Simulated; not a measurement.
This run works on a generated trial structure, not on a known crystal.

Input and command of a plane-wave DFT calculation:

```yaml
crystal:
  lattice:
    - [4.23644789, 0.0, 0.0]
    - [-2.11822395, 3.6688715, 0.0]
    - [0.0, 0.0, 6.93507396]
  atoms:
    - { symbol: Zn, position: [0.33333333, 0.66666667, 0.0] }
    - { symbol: Cd, position: [0.66666667, 0.33333333, 0.5] }
    - { symbol: Te, position: [0.33333333, 0.66666667, 0.38499999] }
    - { symbol: Te, position: [0.66666667, 0.33333333, 0.88499999] }
basis:
  ecutwfc: 420
kpoints:
  mp_grid: { grid: [6, 6, 4] }
hamiltonian:
  xc: pbe
scf:
  occupations: { method: gaussian, width: 0.1 }
  lower_state_search: "off"
output:
  forces: true
  stress: true
  eigenvalues: true
relax:
  adjacent_minimum: "off"
  f_tol: 0.04
  max_steps: 70
  cell: { stress_tol: 0.4 }
```

```bash
dft run input.yaml --threads 1 --pin off --max-ram 2560MiB --backend cpu --events-out ev --progress --plain --runs-dir out
```

Processor: Intel(R) Xeon(R) Processor @ 2.70GHz, 1 thread, on a host shared with other jobs.

**Question.** How long does it run, and how much memory does it take?

**Answer.** About 70 s, peak memory 0.45 GiB. It solves 39 bands at 24 k points (after reduction by symmetry) with about 2575 plane waves (on the last cell), in 42 SCF iterations over 6 ionic steps.
